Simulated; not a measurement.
Level of theory: DFT PBE, scalar-relativistic, plane waves, PAW. Settings: cutoff 420 eV, Γ-centred meshes spaced at most about 0.3 Å⁻¹, and about 0.25 Å⁻¹ or finer for metals (2π included), Gaussian smearing. No spin polarisation.

Each guess is relaxed in cell and atoms at zero pressure, on a coarse mesh first where it starts far from rest and then on a converged one. The steps can't lower the symmetry of the start, but it can rise. Energies are static (0 K, no zero-point motion).

Two unrelaxed guesses for RbSi2:

A.

```cif
data_structure
_symmetry_space_group_name_H-M 'P6/mmm'
_symmetry_Int_Tables_number 191
_cell_length_a 4.7163
_cell_length_b 4.7163
_cell_length_c 4.0438
_cell_angle_alpha 90.000
_cell_angle_beta 90.000
_cell_angle_gamma 120.000
_cell_volume 77.90
loop_
_atom_site_label
_atom_site_type_symbol
_atom_site_symmetry_multiplicity
_atom_site_Wyckoff_symbol
_atom_site_fract_x
_atom_site_fract_y
_atom_site_fract_z
_atom_site_occupancy
Rb1 Rb 1 a 0.00000 0.00000 0.00000 1
Si1 Si 2 d 0.33333 0.66667 0.50000 1
```

B.

```cif
data_structure
_symmetry_space_group_name_H-M 'P6/mmm'
_symmetry_Int_Tables_number 191
_cell_length_a 4.5164
_cell_length_b 4.5164
_cell_length_c 4.5125
_cell_angle_alpha 90.000
_cell_angle_beta 90.000
_cell_angle_gamma 120.000
_cell_volume 79.71
loop_
_atom_site_label
_atom_site_type_symbol
_atom_site_symmetry_multiplicity
_atom_site_Wyckoff_symbol
_atom_site_fract_x
_atom_site_fract_y
_atom_site_fract_z
_atom_site_occupancy
Rb1 Rb 1 b 0.00000 0.00000 0.50000 1
Si1 Si 2 c 0.33333 0.66667 0.00000 1
```

Question: Do they relax into the same structure? If not, which is lower?

Answer: Yes. Both fall into one structure. A: P6/mmm at 26.0 Å³/atom → P6/mmm at 27.3 Å³/atom; B: P6/mmm at 26.6 Å³/atom → P6/mmm at 27.3 Å³/atom. Conventional cell: a = 4.033 Å, c = 5.823 Å. Rb is surrounded by 12 Si at 3.73 Å and 6 Rb at 4.03 Å; around Si lie 3 Si at 2.33 Å and 6 Rb at 3.73 Å.

```cif
data_structure
_symmetry_space_group_name_H-M 'P6/mmm'
_symmetry_Int_Tables_number 191
_cell_length_a 4.0334
_cell_length_b 4.0334
_cell_length_c 5.8231
_cell_angle_alpha 90.000
_cell_angle_beta 90.000
_cell_angle_gamma 120.000
_cell_volume 82.04
loop_
_atom_site_label
_atom_site_type_symbol
_atom_site_symmetry_multiplicity
_atom_site_Wyckoff_symbol
_atom_site_fract_x
_atom_site_fract_y
_atom_site_fract_z
_atom_site_occupancy
Rb1 Rb 1 b 0.00000 0.00000 0.50000 1
Si1 Si 2 c 0.33333 0.66667 0.00000 1
```

Ends held by symmetry can be saddle points. This end isn't the lowest form computed: that has space group P-3m1 (No. 164) and lies 39 meV/atom below it. Even the lowest of the cells shown lies +0.10 eV/atom against the elements. Some types were kept out of the candidates beforehand, so the set may lack a known form.
